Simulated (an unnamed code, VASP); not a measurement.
## One calculation of Ni, two programs

```
Ni
1.0
     2.36993    0.00000    0.00000
    -1.18496    2.05242    0.00000
     0.00000    0.00000    2.21440
Ni
1
Direct
  0.00000 0.00000 0.00000
```

Alike in both runs: task relaxation of cell and atoms; functional PBEsol; k mesh 9 × 9 × 8; occupations gaussian, width 0.1 eV; collinear spin.

|  | VASP | unnamed code |
| --- | --- | --- |
| version | VASP 6.6.1 | unnamed code |
| potentials or method | VASP PAW PBE potentials, release 64 (Ni) | scalar-relativistic, plane waves, PAW |
| plane-wave cutoff (eV) | 600 | 420 |
| valence electrons in the cell | 10 | 18 |

```csv
,VASP,unnamed code,unnamed code less VASP
"gap on the k mesh at the Fermi level, each at its own relaxed structure (eV)",none,none,-
net moment per atom (μB),0.53,0.54,+0.007
size of the moment on the site where the two differ most (μB),0.54,0.56,+0.023
relaxed volume (Å³/atom),11.24,11.26,+0.015
relaxed cell length with the largest relative difference (Å),2.303,2.307,+0.0039
energy change over the relaxation (meV/atom),-28,-30,-1.7
```

Site moments also hang on the region over which each program counts them. A gap of «none» marks a metal or a gap that the smearing closes. The two sets of potentials don't hold the same shells in valence.

Caveats: the PAW data sets were made with another functional, which shifts forces and pressure a little (VASP).
